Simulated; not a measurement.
Input and command of a plane-wave DFT calculation:

```yaml
crystal:
  lattice:
    - [0.0, 3.2722352935, 3.2722352935]
    - [3.2722352935, 0.0, 3.2722352935]
    - [3.2722352935, 3.2722352935, 0.0]
  atoms:
    - { symbol: Na, position: [0.0, 0.0, 0.0] }
    - { symbol: Hg, position: [0.25, 0.25, 0.25] }
    - { symbol: Hg, position: [0.75, 0.75, 0.75] }
basis:
  ecutwfc: 420
kpoints:
  mp_grid: { grid: [4, 4, 4] }
hamiltonian:
  xc: pbe
scf:
  occupations: { method: gaussian, width: 0.1 }
  lower_state_search: "off"
output:
  forces: true
  stress: true
  eigenvalues: true
relax:
  adjacent_minimum: "off"
  f_tol: 0.04
  max_steps: 70
  cell: { stress_tol: 0.4 }
```

```bash
dft run input.yaml --threads 1 --pin off --max-ram 2560MiB --backend cpu --events-out ev --progress --plain --runs-dir out
```

Processor: Arm Neoverse V2, 1 thread, on a host shared with other jobs.

Question: Estimate time, memory and problem size.

Answer: About 7.5 s on 1 thread of Arm Neoverse V2, with other jobs on the host, peak memory 0.33 GiB. It solves 30 bands at 8 k points (the mesh reduced by the symmetry that the task leaves, which can be less than the crystal's) with about 1837 plane waves (on the last cell), in 41 SCF iterations over 5 ionic steps.
